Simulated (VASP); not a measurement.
MgTi2N2:

```xyz
5
Lattice="3.4254 0.0000 0.0000 -1.7127 2.9665 0.0000 0.0000 0.0000 6.0923" Properties=species:S:1:pos:R:3 pbc="T T T"
Mg    0.0000    0.0000    0.0000
Ti    1.7127    0.9888    1.8024
Ti    0.0000    1.9776    4.2900
N     0.0000    1.9776    2.2278
N     1.7127    0.9888    3.8645
```

The cell was built by a generator and needn't be a form met in nature.

| Item | Value |
| --- | --- |
| Program | VASP 6.6.1 |
| Task | relaxation of cell and atoms |
| Functional | PBE |
| Potentials or basis | VASP PAW PBE potentials, release 64 (Mg, Ti_sv, N) |
| Cutoff | 520 eV |
| k mesh | 5 × 5 × 3 |
| Occupations | gaussian, width 0.15 eV |
| Spin | no spin polarisation |

At the start: pressure 10.8 GPa; volume 12.38 Å³/atom.

**Question.** How do energy, volume and symmetry change on relaxing?

**Answer.** Over 10 steps the energy falls by 486.4 meV/atom and the volume is 14.56 Å³/atom (+17.6 %); space group P-3m1 (No. 164, to 0.05 Å).

Step by step:
| step | energy change (eV) | largest force (eV/Å) | pressure (GPa) | volume (Å³) |
| --- | --- | --- | --- | --- |
| 1 | 0.0000 | 3.7415 | 10.82 | 61.91 |
| 2 | -1.7932 | 2.3092 | -2.32 | 69.58 |
| 3 | -2.1888 | 1.0859 | -8.95 | 75.20 |
| 4 | -2.2027 | 0.8702 | 12.17 | 67.86 |
| 5 | -2.4122 | 0.2635 | 0.67 | 71.35 |
| 6 | -2.4208 | 0.1968 | 0.36 | 71.79 |
| 7 | -2.4264 | 0.1530 | 0.06 | 72.40 |
| 8 | -2.4315 | 0.0851 | 0.02 | 72.69 |
| 9 | -2.4321 | 0.0857 | -0.02 | 72.80 |
| 10 | -2.4322 | 0.0780 | 0.10 | 72.82 |

Final structure:
```xyz
5
Lattice="3.4121 0.0000 0.0000 -1.7061 2.9550 0.0000 0.0000 0.0000 7.2225" Properties=species:S:1:pos:R:3 pbc="T T T"
Mg    0.0000    0.0000    7.2225
Ti    1.7061    0.9850    2.5677
Ti    0.0000    1.9700    4.6548
N     0.0000    1.9700    2.5467
N     1.7061    0.9850    4.6758
```

Caveat: the k mesh is coarse (spacing up to 0.42 Å⁻¹), so the values aren't converged; the volume moved by over 15 % at a fixed basis, so the end points are rough.

Cost: the PBE cell relaxation behind this (5 atoms in its input) needed 1.7 min of wall time on one MPI rank of Intel Xeon Platinum 8488C (Sapphire Rapids). The command was `mpirun -np 1 vasp_std > vasp.out`. The host was shared, so the time is rough.
